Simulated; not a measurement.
Method: DFT PBE, scalar-relativistic, plane waves, PAW. All cells share a 420 eV cutoff and Γ-centred k meshes spaced at most about 0.3 Å⁻¹ (2π included). No spin polarisation.

Each guess is relaxed in cell and atoms at zero pressure, on a coarse mesh first where it starts far from rest and then on a converged one. The steps can't lower the symmetry of the start, but it can rise. Energies are static (0 K, no zero-point motion).

Two unrelaxed guesses for BeZn5O6:

A.

Space group P-3m1 (No. 164). a = 3.168 Å, b = 3.168 Å, c = 15.521 Å, α = 90.00°, β = 90.00°, γ = 120.00°
| atom | site | symmetry | x | y | z |
| --- | --- | --- | --- | --- | --- |
| Be | 1b | -3m. | 0.0000 | 0.0000 | 0.5000 |
| Zn | 2d | 3m. | 0.3333 | 0.6667 | 0.8333 |
| Zn | 2d | 3m. | 0.6667 | 0.3333 | 0.6667 |
| Zn | 1a | -3m. | 0.0000 | 0.0000 | 0.0000 |
| O | 2c | 3m. | 0.0000 | 0.0000 | 0.7500 |
| O | 2d | 3m. | 0.3333 | 0.6667 | 0.5833 |
| O | 2d | 3m. | 0.3333 | 0.6667 | 0.0833 |

B.

Space group Pmmm (No. 47). a = 3.168 Å, b = 4.480 Å, c = 9.505 Å, α = 90.00°, β = 90.00°, γ = 90.00°
```csv
atom,site,symmetry,x,y,z
Be,1a,mmm,0.0000,0.0000,0.0000
Zn,2q,mm2,0.0000,0.0000,0.6667
Zn,2t,mm2,0.5000,0.5000,0.8333
Zn,1h,mmm,0.5000,0.5000,0.5000
O,2r,mm2,0.0000,0.5000,0.6667
O,2s,mm2,0.5000,0.0000,0.8333
O,1e,mmm,0.0000,0.5000,0.0000
O,1d,mmm,0.5000,0.0000,0.5000
```

Task: Which guess leads to the lower structure, and by how much?

Result: A ends lower, by 11 meV/atom. A: P-3m1 at 11.2 Å³/atom → P-3m1 at 9.5 Å³/atom; B: Pmmm at 11.2 Å³/atom → Pmmm at 9.5 Å³/atom. Counting O atoms around Be and Zn (those within 1.25 times the shortest such distance or 1.15 times the sum of covalent radii, 1.27 where that leaves under three; a plus sign parts nearer from farther groups; the shortest distance is added where it exceeds 1.18 times the sum of covalent radii), the end of A has Be 6 from 2.0 Å, Zn 6 and the end of B has Be 4+2 from 2.0 Å, Zn 6. End of A. Conventional cell: a = 2.976 Å, c = 14.829 Å. Be is surrounded by 6 O at 1.99 Å; Zn on a site of symmetry 3m has 6 O at 2.14 Å; O on its first site has 6 Zn at 2.14 Å; 4 more sites not described. End of B. Conventional cell: a = 2.950 Å, b = 4.293 Å, c = 9.042 Å. Be has 4 O at 1.95 Å and 2 O at 2.15 Å; Zn on a site of symmetry mm2 is surrounded by 6 O at 2.15–2.22 Å; O on a site of symmetry mm2 is surrounded by 6 Zn at 2.13–2.15 Å; 5 more sites not described.

Ends held by symmetry can be saddle points.
